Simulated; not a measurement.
Theory: DFT PBE, scalar-relativistic, plane waves, PAW. All cells share a 420 eV cutoff and Γ-centred k meshes spaced about 0.3 Å⁻¹ or finer (0.25 for metals, 2π included). Collinear spin in cells that started with moments and kept them past the coarse steps, no spin elsewhere.

Temperature and zero-point effects are left out. All come from trial cells, and lower structures may exist.

Question: These unrelaxed guesses for LaTiF5 are each relaxed within their symmetry. Order them by the energy at which they end, lowest first.
1.

Space group C2/c (No. 15). a = 9.000 Å, b = 6.500 Å, c = 7.500 Å, α = 90.00°, β = 116.00°, γ = 90.00°
```csv
atom,site,symmetry,x,y,z
La,4e,2,0.0000,0.5400,0.7500
Ti,4a,-1,0.0000,0.0000,0.0000
F,8f,1,0.1900,0.2000,0.0600
F,4e,2,0.0000,0.0700,0.2500
F,8f,1,0.1900,0.8000,0.1200
```

2.

Space group P4/mmm (No. 123). a = 3.742 Å, b = 3.742 Å, c = 6.751 Å, α = 90.00°, β = 90.00°, γ = 90.00°
```tsv
atom	site	symmetry	x	y	z
La	1a	4/mmm	0.0000	0.0000	0.0000
Ti	1d	4/mmm	0.5000	0.5000	0.5000
F	1c	4/mmm	0.5000	0.5000	0.0000
F	4i	2mm.	0.0000	0.5000	0.2791
```

Answer: 1 (ends in C2/c, 0 meV/atom), 2 (ends in P4/mmm, 65 meV/atom).

Another magnetic order may lie lower. Cells relaxed within their symmetry can be saddle points. Some candidate types were left out of the draw beforehand, so a known form may be missing.

Time and hardware: 4 of the runs behind this (PBE cell relaxation; inputs of 7 to 14 atoms) needed 44 s to 12 min of wall time each, on 1 to 4 threads of Intel Xeon Platinum 8259CL (Skylake/Cascade Lake). Launch command of the longest: `dft run input.yaml --threads 1 --pin off --max-ram 2560MiB --backend cpu --events-out ev --progress --plain --runs-dir out`. The hosts were shared, and the program was a development build.
